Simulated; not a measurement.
Theory: DFT PBE, scalar-relativistic, plane waves, PAW. All cells share a 420 eV cutoff and Γ-centred k meshes spaced at most about 0.3 Å⁻¹ (about 0.25 or finer for metals, 2π included). No spin polarisation in the final relaxations.

All energies are static (0 K, no zero-point motion).

Two forms of Lu₂AlN₃ were relaxed alike.

A.

```
CELL_PARAMETERS angstrom
3.52103 -4.13016 0.00000
3.52103 4.13016 0.00000
0.00000 0.00000 4.13481
ATOMIC_POSITIONS crystal
Lu 0.00000 0.50000 0.00000
Lu 0.50000 0.00000 0.00000
Al 0.50000 0.50000 0.00000
N 0.00000 0.50000 0.50000
N 0.50000 0.00000 0.50000
N 0.00000 0.00000 0.00000
```

B.

```
CELL_PARAMETERS angstrom
3.66283 0.00000 0.00000
0.00000 3.66283 0.00000
0.00000 0.00000 8.86113
ATOMIC_POSITIONS crystal
Lu 0.00000 0.00000 0.65925
Lu 0.00000 0.00000 0.34075
Al 0.00000 0.00000 0.00000
N 0.50000 0.50000 0.50000
N 0.50000 0.00000 0.50000
N 0.00000 0.50000 0.50000
```

Question: Which is lower in energy, and by how much?

Answer: B is lower, by 0.47 eV/atom. A has space group Cmmm (No. 65), 20.0 Å³/atom and no gap on its mesh; B has space group P4/mmm (No. 123), 19.8 Å³/atom and no gap. Counting N atoms around Al and Lu (those within 1.25 times the shortest such distance or 1.15 times the sum of covalent radii; a plus sign parts nearer from farther groups; the shortest distance is added where it is long for a bond), A has Lu 2+2, Al 10+2 from 3.4 Å and B has Lu 4+4, Al 16 from 4.8 Å. Even the lower one lies +0.62 eV/atom against the reference forms of the elements (uncorrected), so neither is stable at this level. In A, Lu is surrounded by 2 N at 2.07 Å, 2 Al at 2.71 Å and 2 N at 2.71 Å; around Al lie 4 Lu at 2.71 Å; around N on a site of symmetry 2/m lie 2 Lu at 2.07 Å; 1 more site not described. In B, around Lu lie 4 N at 2.31 Å, 1 Lu at 2.82 Å, 4 N at 2.95 Å and 1 Al at 3.02 Å; Al has 2 Lu at 3.02 Å and 4 Al at 3.66 Å; N on a site of symmetry 4/mmm is surrounded by 4 N at 1.83 Å; 1 more site not described. Both come from invented guesses. A third cell relaxed alike, in R-3m, lies 1.32 eV/atom below the lower of the two.

Cells relaxed within their symmetry can be saddle points.

Time and hardware: 3 of the runs behind this (PBE cell relaxation; inputs of 6 atoms) took 1.8 to 3 min of wall time each, on one thread of Arm Neoverse V1. Launch command: `dft run input.yaml --threads 1 --pin off --max-ram 2560MiB --backend cpu --events-out ev --progress --plain --runs-dir out`. The hosts were shared, and the program was a development build.
